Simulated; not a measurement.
## Calculated with an electronic-structure code: KCF$_{2}$, settings compared

The command:

```bash
dft run input.yaml --threads 1 --pin off --max-ram 2560MiB --backend cpu --events-out ev --progress --plain --runs-dir out
```

Input:

```yaml
crystal:
  lattice:
    - [-2.85217204, 2.86921005, 3.51504921]
    - [2.6241565, -2.81822309, 3.28275133]
    - [3.00307069, 2.96912075, -3.47259714]
  atoms:
    - { symbol: K, position: [0.264474, 0.270887, 0.020439] }
    - { symbol: K, position: [0.747225, 0.755414, 0.00893] }
    - { symbol: C, position: [0.47947, 0.976511, 0.479542] }
    - { symbol: C, position: [0.991079, 0.487565, 0.48165] }
    - { symbol: F, position: [0.645218, 0.148767, 0.795159] }
    - { symbol: F, position: [0.156502, 0.366699, 0.511145] }
    - { symbol: F, position: [0.36508, 0.856911, 0.204595] }
    - { symbol: F, position: [0.854502, 0.639857, 0.483437] }
kpoints:
  mp_grid: { grid: [4, 4, 4], shift: [0.5, 0.0, 0.5] }
magnetization:
  spin_polarized: false
scf:
  occupations: { method: fermi_dirac, width: 0.0609 }
hamiltonian:
  pseudopotentials: { kind: paw }
  xc: pbe
basis:
  ecutwfc: 420
output:
  forces: true
  stress: true
  eigenvalues: true
```

Origin of the cell: a known structure type with other elements, at an estimated volume, so it need not be a known compound.

Output of this run (shortened):

```
Pseudopotentials: kind: paw
Pseudopotential: K, paw, valence charge 9, recommended cutoff 420 eV (normal), K.paw
Pseudopotential: C, paw, valence charge 4, recommended cutoff 420 eV (normal), C.paw
Pseudopotential: F, paw, valence charge 7, recommended cutoff 420 eV (normal), F.paw
Functional definition: PBE
  exchange = pbe_x(kappa = kappa, mu = beta*pi^2/3)
  correlation = pbe_c(beta = beta)
Crystal: 8 atoms, lattice volume = 111.455 Å³
Basis set: ecut = 420 eV, 2177 PW (Γ), exchange–correlation on 72×72×80 points (8 copies of the dense FFT grid, shifted against one another)
Bands: 35, of which v1, the nominal top of the filled ones, is band 27 counted from 1 (26 counted from 0)
Symmetry: 1 space group operations
Space group: P1 (ITA 1), of the structure as read, at distance tolerance 4.8e-5 Å
[… 7 lines left out …]
Initial density: superposition of atomic densities (neutral atoms: chi_scale 0, normalization atom), corrected by the library's trained network
Functional: x = pbe(κ = 0.804, μ = 0.219515), c = pbe(β = 0.066725)
SCF iter   1: F=—  HF=-6790.409150 eV  Δρ=5.68e-2  dr2=7.22e0  defer=13
SCF iter   2: F=—  HF=-6790.065579 eV  Δρ=2.13e-2  dr2=3.37e-1  defer=32
SCF iter   3: F=—  HF=-6790.029574 eV  Δρ=1.04e-2  dr2=2.62e-1  defer=32
SCF iter   4: F=—  HF=-6790.004640 eV  Δρ=7.22e-3  dr2=6.29e-2  defer=32
SCF iter   5: F=—  HF=-6790.002027 eV  Δρ=2.51e-3  dr2=5.83e-3  defer=32
SCF iter   6: F=—  HF=-6790.001070 eV  Δρ=1.42e-3  dr2=4.23e-3  defer=32
SCF iter   7: F=—  HF=-6790.000829 eV  Δρ=3.43e-4  dr2=1.53e-4  defer=32
SCF iter   8: F=—  HF=-6790.000848 eV  Δρ=2.74e-4  dr2=1.19e-4  defer=32
SCF iter   9: F=—  HF=-6790.000845 eV  Δρ=3.84e-5  dr2=2.06e-6  defer=32
SCF iter  10: F=—  HF=-6790.000847 eV  Δρ=2.51e-5  dr2=1.09e-6  defer=32
SCF iter  11: F=-6790.000847 eV  HF=-6790.000847 eV  Δρ=6.49e-6  dr2=5.57e-8
SCF 1 converged in 11 iterations: F = -6790.000847 eV  dr2 = 5.57e-8
SCF converged after 11 iterations
Free energy (F): -6790.000847 eV
Harris-Foulkes:  -6790.000847 eV  (|F-HF|=1.14e-8)
Internal energy: -6789.888472 eV  (E = F + TS)
E sigma→0 (E₀):  -6789.944659 eV
Entropy (-TS):   -0.112375 eV (-14.047 meV/atom)
Fermi energy:    8.347925 eV
--- Per-component energies (eV) ---
  E_band       = -434.270956
  E_kinetic    = 1539.874955
  E_local      = -3996.125474  (includes V_loc(G=0)·N_el)
  E_nonlocal   = 379.800763
  E_hartree    = 1419.040277
  E_xc         = -683.523224
  E_vxc        = -855.546705  (∫ρ·V_xc dr)
  E_paw        = -2568.460923  (= ΣΔE_a)
  E_vpaw       = -340.364396  (= ΣTr[D̂ρ^β])
  E_aug_tail   = 0.008362  (compensation charges beyond the density's cutoff)
  E_ewald      = -2880.503208
  E_smearing   = -0.112375  (= −TS)
  Σ components = -6790.000847   (vs F -6790.000847, Δ=0.00e0)
--- Forces (eV/Å), atoms counted from 1 ---
  atom   1  K     -0.157339    -0.082399    -0.204342
  atom   2  K     -0.110174     0.031357     0.371798
  atom   3  C      5.904800     5.675962    -7.911364
  atom   4  C     -5.740260    -3.792444    -6.615119
  atom   5  F      5.772924     5.692166     2.740214
  atom   6  F     -8.155495    15.007635     3.721714
  atom   7  F    -11.688698   -11.617402     4.945666
  atom   8  F     14.174258   -10.914867     2.951448
  max |Σ_I F_I| component: 1.77e-5 eV/Å
--- Stress (GPa, compression-positive) ---
       53.816218      -7.031056      -1.670466
       -7.031058      60.767889      -0.853828
       -1.670466      -0.853823       8.908506
  P = ⅓ Tr σ = 41.1642 GPa (411.642 kbar)
```

The same input was run again with these changes:

1. `magnetization` { spin_polarized: false } → { spin_polarized: true } (starts: ferro); typed moments: K1 2, K2 3, C3 3, C4 2, F5 3, F6 3, F7 1, F8 1
2. `hamiltonian.pseudopotentials` { kind: paw } → { kind: nc }; `accuracy` default → medium
3. `hamiltonian.dispersion` default → d3bj
4. `scf.occupations.method` fermi_dirac → methfessel_paxton; `scf.occupations.width` 0.0609 → 0.2

| run | end | SCF iterations | P (GPa) | max force component (eV/Å) | gap on mesh (eV) | moment (μB) | ΔE(σ→0) (meV/atom) |
| --- | --- | --- | --- | --- | --- | --- | --- |
| base | converged | 11 | 41.16 | 15.008 | none | – | 0 |
| 1 | converged | 34 | 42.10 | 14.599 | none | 2.09 | -73.75 |
| 2 | converged | 13 | 57.30 | 20.616 | none | – | – |
| 3 | converged | 11 | 39.80 | 15.006 | none | – | – |
| 4 | converged | 11 | 41.13 | 15.031 | – | – | 0.58 |

Energies are compared only where functional, datasets, charge and starting cell are the same.

Caveats of the base run: no spin, though holes on the anions or broken bonds may carry moments; the given cell is far from equilibrium, with atoms too close or a volume far off; the k mesh is coarse if the cell is a metal.

Run 1: one start, so the magnetic state may not be the lowest.
Run 2: the cutoff lies below the datasets' advice.
Run 4: wide smearing.

Time of the base run: 18 s on 1 thread of Intel(R) Xeon(R) Platinum 8259CL CPU @ 2.50GHz (Skylake/Cascade Lake) (shared host), peak memory 0.51 GiB, from the program's own first density.
